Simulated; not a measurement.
Below is a relaxed structure of LuP. The cell was found from a structure generator's guess, not taken from experiment.

All numbers below come from an electronic-structure code, DFT PBE, scalar-relativistic, plane waves, PAW. Cutoff 420 eV, Γ-centred mesh, Gaussian smearing, no spin polarisation.

```cif
data_structure
_symmetry_space_group_name_H-M 'P 1'
_symmetry_Int_Tables_number 1
_cell_length_a 3.3995
_cell_length_b 3.3995
_cell_length_c 3.3995
_cell_angle_alpha 90.000
_cell_angle_beta 90.000
_cell_angle_gamma 90.000
_cell_volume 39.29
loop_
_atom_site_label
_atom_site_type_symbol
_atom_site_fract_x
_atom_site_fract_y
_atom_site_fract_z
_atom_site_occupancy
Lu1 Lu 0.00000 0.00000 0.00000 1
P1 P 0.50000 0.50000 0.50000 1
```

Energies over the elements count from the elements' standard structures at the same level, with no fitted energy shifts. The references include black phosphorus.

**Question.** What space group does it have?

**Answer.** Pm-3m (No. 221), the caesium chloride type. Conventional cell: a = 3.400 Å. Around Lu lie 8 P at 2.94 Å and 6 Lu at 3.40 Å; P has 8 Lu at 2.94 Å and 6 P at 3.40 Å.

**Question.** What is its formation energy per atom?

**Answer.** −0.99 eV/atom. Whether it is stable depends on the other phases of the system, which aren't compared here.

**Question.** Is it a metal?

**Answer.** Yes, bands cross the Fermi level on the 16×16×18 mesh.

The last run used a 16×16×18 mesh (in the run's order of axes) for its 2-atom cell and Gaussian smearing of 0.10 eV. The reference form of P is held partly by dispersion forces, which this level lacks. Symmetry constrained the relaxation, so the result can be a saddle point.

Wall time of the runs, where recorded: PBE single point (4 atoms), 2.9 s; PBE cell relaxation (3 runs, 2 to 4 atoms), 10 s to 2.6 min each. They ran on one thread of Arm Neoverse V2. Launch command: `dft run input.yaml --threads 1 --pin off --max-ram 2560MiB --backend cpu --events-out ev --progress --plain --runs-dir out`. This isn't a like-for-like benchmark. The hosts were shared with other jobs. The program was a development build.
